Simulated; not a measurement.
Relaxing LiBr

Level of theory: DFT PBE, scalar-relativistic, plane waves, PAW. Cutoff 420 eV, Γ-centred k mesh, Gaussian smearing, no spin polarisation in the final step.

LiBr was placed on the zinc blende structure type (F-43m, No. 216), with Li in place of Zn, Br in place of S, at a guessed volume.

```
CELL_PARAMETERS angstrom
0.00000 2.97292 2.97292
2.97292 0.00000 2.97292
2.97292 2.97292 0.00000
ATOMIC_POSITIONS crystal
Li 0.00000 0.00000 0.00000
Br 0.75000 0.75000 0.75000
```

Cell and atoms relax at zero pressure; the relaxation can't lower the symmetry of the start.

Energies over the elements count from the elements' standard structures at the same level, with no empirical corrections.

(1) Describe the relaxed structure.

(2) What are its volume, energy, density and gap?

## Answers

(1) It keeps F-43m (No. 216). The result has the zinc blende structure. Conventional cell: a = 5.896 Å. Li is coordinated by 4 Br at 2.55 Å; Br has 4 Li at 2.55 Å.

```xyz
2
Lattice="0.0000 2.9480 2.9480 2.9480 0.0000 2.9480 2.9480 2.9480 0.0000" Properties=species:S:1:pos:R:3 pbc="T T T"
Li    0.0000    0.0000    0.0000
Br    1.4740    1.4740    1.4740
```

(2) The volume per atom is 25.62 Å³ and the density is 2.81 g/cm³. The energy over the elements is -1.572 eV/atom and the gap on the 8×8×8 mesh is 4.93 eV.

The final run used a 8×8×8 mesh on its 2-atom cell and 0.02 eV smearing. A structure relaxed within its symmetry needn't be a true minimum.

Cost: 2 runs of about 0.15 core-minutes in all, on Intel Xeon 6975P-C (Granite Rapids) (shared hosts).